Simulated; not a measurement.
BaPbO3 — 17O NMR of the central transition

Cell: an entry of the Crystallography Open Database (COD), ions relaxed with PBE at fixed cell.

```cif
data_BaPbO3
_symmetry_space_group_name_H-M 'Imma'
_symmetry_Int_Tables_number 74
_cell_length_a 6.0070
_cell_length_b 8.4760
_cell_length_c 6.0630
_cell_angle_alpha 90.000
_cell_angle_beta 90.000
_cell_angle_gamma 90.000
loop_
_atom_site_label
_atom_site_type_symbol
_atom_site_symmetry_multiplicity
_atom_site_Wyckoff_symbol
_atom_site_fract_x
_atom_site_fract_y
_atom_site_fract_z
Ba Ba 4 e 0.5000 0.7500 0.4938
Pb Pb 4 b 0.0000 0.0000 0.5000
O5 O 8 g 0.2500 0.9574 0.2500
O9 O 4 e 0.0000 0.2500 0.4253
```

One atom of each set is listed; the run and its k-mesh use a cell of 10 atoms with edges of 6.01, 6.01, 6.01 Å.

Computed with an electronic-structure code: DFT, LDA, plane waves and PAW, scalar-relativistic, 420 eV cutoff, Γ-centred 7×7×7 k-points, Fermi–Dirac smearing 0.02 eV.

17O has I = 5/2 and Q = -25.58 mb (Pyykkö 2018); at 21.1 T its Larmor frequency is ν₀ = 121.8 MHz. Only the quadrupole interaction is simulated: positions count from each site's isotropic chemical shift, and J coupling is left out, as are shift anisotropy and dipolar coupling, which fast spinning averages.

Task: Simulate the second-order pattern (fast magic-angle spinning, Gaussian broadening 0.2 kHz) of site O5 (2 Pb at 2.16 Å, angle 161°; also 4 Ba at 2.74–3.29 Å).

Result: The calculation gives C_Q = -7.51 MHz and η = 0.12, so ν_Q = 1.13 MHz and the centre of gravity lies at -22.9 ppm (-2.79 kHz).

offset (kHz), height and a bar:
```
   -7.263          0 
   -7.041          1 
   -6.819          6 ##
   -6.598          6 ##
   -6.376          6 ##
   -6.154          6 ##
   -5.932          7 ##
   -5.711          7 ##
   -5.489          7 ##
   -5.267          7 ##
   -5.045          8 ##
   -4.823          8 ##
   -4.602         27 ########
   -4.380         61 ##################
   -4.158         84 #########################
   -3.936         65 ###################
   -3.714         53 ################
   -3.493         48 ##############
   -3.271         46 ##############
   -3.049         44 #############
   -2.827         44 #############
   -2.605         45 #############
   -2.384         46 ##############
   -2.162         48 ##############
   -1.940         52 ################
   -1.718         59 ##################
   -1.497         73 ######################
   -1.275        100 ##############################
   -1.053         82 #########################
   -0.831         48 ###############
   -0.609          4 #
   -0.388          0
```

At O5 V_zz points along the line of its two bonds (within 2°).

Without spin–orbit coupling the gradients at and beside Pb can be off by some per cent, at some sites by more. With a gap of 0.3 eV on this mesh, the gradients can still move by some per cent as the k-mesh gets denser.

Time and hardware: the run behind this (10 atoms in its input) took 5.8 s of wall time on 4 threads of Intel Xeon 6975P-C (Granite Rapids), with a peak memory of 0.89 GiB. Command: `dft run input.yaml --threads 4 --pin off --max-ram 10240MiB --backend cpu --events-out ev --progress --plain --runs-dir out`. The host was shared, so the time is rough. The program was a development build.
